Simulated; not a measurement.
The elements of this relaxed trial crystal are hidden behind letters.

```
lattice vectors (Å)
   5.1795    0.0000    0.0000
  -2.5897    4.4856    0.0000
   0.0000    0.0000   11.1709
fractional positions
X 0.0000 0.0000 0.5000
Z 0.0000 0.0000 0.8196
Z 0.0000 0.0000 0.1804
Z 0.3333 0.6667 0.0000
Z 0.6667 0.3333 0.0000
Q 0.0000 0.0000 0.0000
```

All numbers below come from an electronic-structure code, DFT PBE, scalar-relativistic, plane waves, PAW. Settings of the last relaxation (6-atom cell): 420 eV, 12×12×4 k points, Gaussian smearing of 0.10 eV, no spin polarisation.

```
Space group                                : P6/mmm (No. 191)
Conventional cell                          : a = 5.179 Å, c = 11.171 Å
Volume per atom                            : 43.26 Å³
Density                                    : 3.39 g/cm³
Energy over the elements                   : +0.06 eV/atom
Gap on the 12×12×4 mesh of the 6-atom cell : 0 eV (a metal)
```

Energies are uncorrected and count from the elements' standard states at the same level.

Question: X is an s-block element of period 4, Z is a p-block element of period 5 and Q is a p-block element of period 2. Which elements are they?

Answer: X = K, Z = Sn, Q = O, so the formula is KSn4O. Density times volume gives a mean mass of 3.39 × 43.26/1.6605 = 88.3 u per atom, and this set has 88.3 u. K has 2 Sn at 3.57 Å; Sn on a site of symmetry 6mm is surrounded by 1 O at 2.01 Å, 1 K at 3.57 Å and 6 Sn at 3.61 Å; O is surrounded by 2 Sn at 2.01 Å and 6 Sn at 2.99 Å; 1 more site not described. Other sets within the hints have nearly the same mass, so mass alone doesn't settle it; this one was computed.

The cell is a metal run without spin; a magnetic state may lie lower. Symmetry constrained the relaxation, so the result can be a saddle point. Another cell of KSn4O relaxed alike, in P4/mmm, lies 270 meV/atom lower, so this cell isn't the stable form at this level.

Wall-clock times with 6 atoms in the input, where recorded: PBE single point, 6.3 s; PBE cell relaxation (3 runs), 91 s to 3 min each. They ran on one thread of Arm Neoverse V2. Launch command: `dft run input.yaml --threads 1 --pin off --max-ram 2560MiB --backend cpu --events-out ev --progress --plain --runs-dir out`. Each time covers all that its run computed. The hosts were shared, so the times are rough. The program was a development build.
